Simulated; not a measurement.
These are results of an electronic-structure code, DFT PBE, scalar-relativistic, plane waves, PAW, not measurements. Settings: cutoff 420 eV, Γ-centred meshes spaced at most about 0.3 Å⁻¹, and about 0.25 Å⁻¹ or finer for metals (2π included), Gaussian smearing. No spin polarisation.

Each guess is relaxed in cell and atoms at zero pressure, on a coarse mesh first where it starts far from rest and then on a converged one. The steps can't lower the symmetry of the start, but it can rise. Energies are static (0 K, no zero-point motion).

Two unrelaxed guesses for Rb₄SrSn:

A.

```yaml
crystal:
  lattice:
    - [0.00000, 4.83109, 4.83109]
    - [4.83109, 0.00000, 4.83109]
    - [4.83109, 4.83109, 0.00000]
  atoms:
    - { symbol: Rb, position: [0.37491, 0.87528, 0.37491] }
    - { symbol: Rb, position: [0.37491, 0.37491, 0.37491] }
    - { symbol: Rb, position: [0.87528, 0.37491, 0.37491] }
    - { symbol: Rb, position: [0.37491, 0.37491, 0.87528] }
    - { symbol: Sr, position: [0.75000, 0.75000, 0.75000] }
    - { symbol: Sn, position: [0.00000, 0.00000, 0.00000] }
```

B.

```yaml
crystal:
  lattice:
    - [0.00000, 4.69204, 4.69204]
    - [4.69204, 0.00000, 4.69204]
    - [4.69204, 4.69204, 0.00000]
  atoms:
    - { symbol: Rb, position: [0.37534, 0.37534, 0.87397] }
    - { symbol: Rb, position: [0.87397, 0.37534, 0.37534] }
    - { symbol: Rb, position: [0.37534, 0.87397, 0.37534] }
    - { symbol: Rb, position: [0.37534, 0.37534, 0.37534] }
    - { symbol: Sr, position: [0.00000, 0.00000, 0.00000] }
    - { symbol: Sn, position: [0.75000, 0.75000, 0.75000] }
```

Question: Do they relax into the same structure? If not, which is lower?

Answer: Yes. Both fall into one structure. A: F-43m at 37.6 Å³/atom → F-43m at 58.8 Å³/atom; B: F-43m at 34.4 Å³/atom → F-43m at 58.8 Å³/atom. Conventional cell: a = 11.216 Å. Around Rb lie 6 Rb at 3.90–4.03 Å, 3 Sn at 4.64 Å and 3 Sr at 4.66 Å; Sr has 12 Rb at 4.66 Å and 4 Sn at 4.86 Å; around Sn lie 12 Rb at 4.64 Å and 4 Sr at 4.86 Å.

```
CELL_PARAMETERS angstrom
0.00000 5.60776 5.60776
5.60776 0.00000 5.60776
5.60776 5.60776 0.00000
ATOMIC_POSITIONS crystal
Rb 0.37282 0.37282 0.88153
Rb 0.88153 0.37282 0.37282
Rb 0.37282 0.37282 0.37282
Rb 0.37282 0.88153 0.37282
Sr 0.75000 0.75000 0.75000
Sn 0.00000 0.00000 0.00000
```

Ends held by symmetry can be saddle points. This end isn't the lowest form computed: that has space group P6/mmm (No. 191) and lies 216 meV/atom below it. Even the lowest of the cells shown lies +0.29 eV/atom against the elements. Some structure types and database cells were kept out of the candidates from the start, so a known form may be missing.
